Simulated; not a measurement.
Theory: DFT PBE, scalar-relativistic, plane waves, PAW. All cells share a 420 eV cutoff and Γ-centred k meshes spaced at most about 0.3 Å⁻¹ (about 0.25 or finer for metals, 2π included). No spin polarisation.

All energies are static (0 K, no zero-point motion).

Compare these two cells of Zr2Cl, each relaxed at this level.

A.

```yaml
crystal:
  lattice:
    - [1.67027, 0.96433, 15.18789]
    - [-1.67027, 0.96433, 15.18789]
    - [0.00000, -1.92866, 15.18789]
  atoms:
    - { symbol: Zr, position: [0.08268, 0.08268, 0.08268] }
    - { symbol: Zr, position: [0.36148, 0.36148, 0.36148] }
    - { symbol: Zr, position: [0.91732, 0.91732, 0.91732] }
    - { symbol: Zr, position: [0.63852, 0.63852, 0.63852] }
    - { symbol: Cl, position: [0.78839, 0.78839, 0.78839] }
    - { symbol: Cl, position: [0.21161, 0.21161, 0.21161] }
```

B.

```yaml
crystal:
  lattice:
    - [3.34057, 0.00000, 0.00000]
    - [-1.67028, 2.89302, 0.00000]
    - [0.00000, 0.00000, 15.21162]
  atoms:
    - { symbol: Zr, position: [0.00000, 0.00000, 0.75236] }
    - { symbol: Zr, position: [0.00000, 0.00000, 0.24764] }
    - { symbol: Zr, position: [0.33333, 0.66667, 0.08431] }
    - { symbol: Zr, position: [0.66667, 0.33333, 0.91569] }
    - { symbol: Cl, position: [0.33333, 0.66667, 0.63540] }
    - { symbol: Cl, position: [0.66667, 0.33333, 0.36460] }
```

Question: Which would you expect to be lower, and how large is the difference?

Answer: They are level within the accuracy (under 1 meV/atom apart). A has space group R-3m (No. 166), 24.5 Å³/atom and no gap on its mesh; B has space group P-3m1 (No. 164), 24.5 Å³/atom and no gap. In A, Zr on its first site is surrounded by 3 Cl at 2.62 Å, 3 Zr at 3.15 Å and 6 Zr at 3.34 Å; around Zr on its second site lie 12 Zr at 3.15–3.34 Å; Cl is surrounded by 3 Zr at 2.62 Å. In B, around Zr on its first site lie 3 Cl at 2.62 Å, 3 Zr at 3.15 Å and 6 Zr at 3.34 Å; Zr on its second site has 12 Zr at 3.15–3.34 Å; around Cl lie 3 Zr at 2.62 Å. Both come from invented guesses.

For metals, differences of a few meV/atom aren't resolved. Cells relaxed within their symmetry can be saddle points.
